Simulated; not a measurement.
**LaGe: rattling a relaxed structure**

The cell was reached from a generator's guess, though it ends in a space group that the part of the Crystallography Open Database at hand lists for this formula.

Level of theory: DFT PBE, scalar-relativistic, plane waves, PAW. Cutoff 420 eV; k points 8×8×8 on the computed 4-atom cell (Γ-centred); Gaussian smearing, width 0.10 eV; no spin polarisation.

The cell below (4 atoms, space group Cmcm (No. 63)) is relaxed within its symmetry.

```
La Ge
1.0
     2.31094   -5.68727    0.00000
     2.31094    5.68727    0.00000
     0.00000    0.00000    4.13680
La Ge
2 2
Direct
  0.86186 0.13814 0.75000
  0.13814 0.86186 0.25000
  0.57779 0.42221 0.75000
  0.42221 0.57779 0.25000
```

For the test a repeat of it with 8 atoms (edges 4.62, 6.14, 8.27 Å) was strained at random (σ = 1.5 % a component), the atoms were moved at random (σ = 0.10 Å), and all was relaxed again on a coarse 6×6×4 mesh (in the run’s order of axes) with 0.20 eV smearing, with no symmetry imposed.

Problem. Does it come back?

Solution. It returns, within 1 meV/atom of the unmoved cell on that mesh and with the same symmetry when read at 0.1 Å. So it is stable against the distortions that fit this cell and that this random move excites. Modes that don't fit the cell aren't tested.

Wall time of the runs, where recorded: PBE single point (8 atoms), 60 s; PBE cell relaxation (2 runs, 4 to 8 atoms), 3.4 to 24 min each. They ran on one thread of Arm Neoverse N1. Launch command: `dft run input.yaml --threads 1 --pin off --max-ram 2560MiB --backend cpu --events-out ev --progress --plain --runs-dir out`. Each time covers all that its run computed. The hosts were shared, and the program was a development build.
